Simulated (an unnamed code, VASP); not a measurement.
**InP: VASP beside the unnamed code**

Contents of INCAR:

```
SYSTEM = InP
  PREC = Accurate
  ENCUT = 520
  EDIFF = 1E-6
  ISMEAR = -1
  SIGMA = 0.02
  LREAL = .FALSE.
  LASPH = .TRUE.
  NELM = 60
  ALGO = Normal
  ISIF = 2
  LWAVE = .FALSE.
  LCHARG = .FALSE.
  GGA = PE
  NBANDS = 16
```

The input KPOINTS:

```
regular mesh
0
G
  8 8 8
  0 0 0
```

POSCAR

```
InP
1.0
    0.0304948379      2.9547446120      2.9547446120
    2.9547446120      0.0304948379      2.9547446120
    2.9547446120      2.9547446120      0.0304948379
In P
1 1
Direct
    0.0008707377      0.0008707377      0.0008707377
    0.2491292623      0.2491292623      0.2491292623
```

Input for the unnamed code:

```yaml
crystal:
  lattice:
    - [0.0304948379, 2.954744612, 2.954744612]
    - [2.954744612, 0.0304948379, 2.954744612]
    - [2.954744612, 2.954744612, 0.0304948379]
  atoms:
    - { symbol: In, position: [0.0008707377, 0.0008707377, 0.0008707377] }
    - { symbol: P, position: [0.2491292623, 0.2491292623, 0.2491292623] }
kpoints:
  mp_grid: { grid: [8, 8, 8] }
  band_path:
    path:
      - [0.0, 0.0, 0.0]
      - [-0.5, -0.5, 0.0]
      - [-0.375, -0.375, 0.25]
      - [-0.375, 0.0, 0.375]
      - [0.0, 0.0, 0.5]
      - [-0.5, -0.25, 0.25]
    npoints: 1
hamiltonian:
  xc: pbe
scf:
  occupations: { method: fermi_dirac, width: 0.02 }
  n_extra_bands: 4
output:
  forces: true
  stress: true
  eigenvalues: true
```

Change from the starting cell: epitaxial_111 strain -1.0%.

Alike in both runs: task single point; functional PBE; k mesh 8 × 8 × 8; occupations fermi-dirac, width 0.02 eV; no spin polarisation.

|  | VASP | unnamed code |
| --- | --- | --- |
| version | VASP 6.6.1 | unnamed code |
| potentials or method | VASP PAW PBE potentials, release 64 (In_d, P) | plane waves, PAW |
| plane-wave cutoff (eV) | 520 | 420 |
| valence electrons in the cell | 18 | 18 |

|  | VASP | unnamed code | unnamed code less VASP |
| --- | --- | --- | --- |
| pressure (GPa) | 2.6 | 2.7 | +0.06 |
| largest component of the traceless stress (GPa) | 0.46 | 0.46 | -0.001 |

With one functional, cell and mesh, what is left measures potentials, basis and numerics.

Caveats: spin-orbit coupling is left out, which moves the levels of the heavy elements.

Time and hardware:

- unnamed code: 2.9 s of wall time on 2 threads of an Arm Neoverse V2, started by `dft run input.yaml --threads 2 --pin off --max-ram 2211MiB --backend cpu --events-out ev --progress --plain --runs-dir out`.

Each time is that of a single run on a host shared with other jobs, which can slow it. A time includes anything else that the run computed. The unnamed code was a development build. These times show the scale of the cost.
